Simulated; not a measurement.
Input

```yaml
crystal:
  lattice:
    - [2.7972310278, 0.0, 0.0]
    - [-1.3986155139, 2.4224731303, 0.0]
    - [0.0, 0.0, 5.0071797387]
  atoms:
    - { symbol: Ta, position: [0.3333333333, 0.6666666667, 0.25] }
    - { symbol: Ta, position: [0.6666666667, 0.3333333333, 0.75] }
hamiltonian:
  xc: lda
  pseudopotentials:
    kind: paw
    paw:
      Ta: "pseudopotentials/Ta.paw"
basis:
  ecutwfc: 420
  fft_grid_basis: typed
kpoints:
  mp_grid: { grid: [14, 14, 7], shift: [0, 0, 0] }
magnetization:
  spin_polarized: false
scf:
  occupations: { method: fermi_dirac, width: 0.1 }
  lower_state_search: "off"
output:
  stress: true
```

Terminal output

```
Warning: the record states the generating functional pbe (its physics header spells it `PBE`), which answers neither for hamiltonian.xc's functional nor for the lda family's — results may be inconsistent (PPs are generated against a specific XC)
Engine: dft, aarch64-unknown-linux-gnu
Pseudopotentials: kind: paw
Pseudopotential: Ta, paw, valence charge 13, recommended cutoff 420 eV (normal) 
Functional definition: SPW92
  exchange = slater_x
  correlation = pw_c
Crystal: 2 atoms, lattice volume = 33.930 Å³
Basis set: ecut = 420 eV, 677 PW (Γ)
Bands: 17, of which v1, the nominal top of the filled ones, is band 13 counted from 1 (12 counted from 0)
Symmetry: 24 space group operations
Space group: P63/mmc (ITA 194), of the structure as read, at distance tolerance 3.2e-5 Å
k-points: 96 of 1372
Non-local potential: Ta, projectors of the file, l = 0: 3, l = 1: 2, l = 2: 2, l = 3: 1
PAW form: soft (Blöchl's): semilocal exchange-correlation on the pseudo side does not see the compensation charge
PAW frozen core: Ta, regenerated for the run's functional, and the local potential with it (the file was generated under x = pbe(κ = 0.804, μ = 0.2195149727645171), c = pbe(β = 0.06672455060314922))
PAW one-centre angular grid: Ta, 590 points (default); XC on 64 Gauss nodes
Initial density: superposition of atomic densities (neutral atoms: chi_scale 0, normalization atom), corrected by the library's trained network
Initial wavefunctions: pseudopotential atomic-orbital guess
Functional: x = slater, c = lda
SCF iter   1: F=—  HF=-19364.613764 eV  |F-HF|=—  |Δ(HF+E_count)|=         —  Δρ=9.05e-3  dr2=2.45e-2  ethr=1.77e-3  ⟨swp⟩=5.2  Hψ=7390  notcnv=0
SCF iter   2: F=—  HF=-19364.608275 eV  |F-HF|=—  |Δ(HF+E_count)|=   5.49e-3  Δρ=5.68e-3  dr2=1.03e-2  ethr=9.41e-5  ⟨swp⟩=1.0  Hψ=2400  notcnv=0
SCF iter   3: F=—  HF=-19364.604759 eV  |F-HF|=—  |Δ(HF+E_count)|=   3.52e-3  Δρ=5.36e-4  dr2=5.56e-5  ethr=3.95e-5  ⟨swp⟩=2.0  Hψ=2083  notcnv=0
SCF iter   4: F=—  HF=-19364.604739 eV  |F-HF|=—  |Δ(HF+E_count)|=   2.01e-5  Δρ=1.17e-4  dr2=2.75e-6  ethr=2.14e-7  ⟨swp⟩=2.6  Hψ=3051  notcnv=0
SCF iter   5: F=—  HF=-19364.604739 eV  |F-HF|=—  |Δ(HF+E_count)|=   5.23e-7  Δρ=3.01e-5  dr2=1.75e-7  ethr=1.06e-8  ⟨swp⟩=2.3  Hψ=2071  notcnv=0
SCF iter   6: F=-19364.604739 eV  HF=-19364.604739 eV  |F-HF|=5.53e-10  |Δ(HF+E_count)|=   4.25e-8  Δρ=3.42e-6  dr2=1.88e-9  ethr=3.85e-10  ⟨swp⟩=4.1  Hψ=5055  notcnv=0
SCF 1 converged in 6 iterations: F = -19364.604739 eV  dr2 = 1.88e-9
SCF converged after 6 iterations
Free energy (F): -19364.604739 eV
Harris-Foulkes:  -19364.604739 eV  (|F-HF|=5.53e-10)
Internal energy: -19364.526608 eV  (E = F + TS)
E sigma→0 (E₀):  -19364.565673 eV
Entropy (-TS):   -0.078130 eV (-39.065 meV/atom)
Fermi energy:    20.012832 eV
--- Per-component energies (eV) ---
  E_band       = -179.495123
  E_kinetic    = 738.399494
  E_local      = -1047.461566  (includes V_loc(G=0)·N_el)
  E_nonlocal   = 43.045404
  E_hartree    = 367.041878
  E_xc         = -435.495074
  E_vxc        = -410.469009  (∫ρ·V_xc dr)
  E_paw        = -16298.721057  (= ΣΔE_a)
  E_vpaw       = -237.093640  (= ΣTr[D̂ρ^β])
  E_aug_tail   = 0.000295  (compensation charges beyond the density's cutoff)
  E_ewald      = -2731.853787
  E_core_change = 0.517806  (= ΣΔE_core)
  E_smearing   = -0.078130  (= −TS)
  E_closure    = 0.000000  (closes the sum)
  Σ components = -19364.604739   (vs F -19364.604739, Δ=0.00e0)
--- Stress (GPa, compression-positive) ---
       10.137280      -0.000000       0.000000
       -0.000000      10.137280       0.000000
        0.000000       0.000000       8.374994
  P = ⅓ Tr σ = 9.5499 GPa (95.499 kbar)
```

Run time: the run behind this (2 atoms in its input) needed 1.2 s on 2 threads of Arm Neoverse V2. The host was shared with other jobs. The program was a development build.
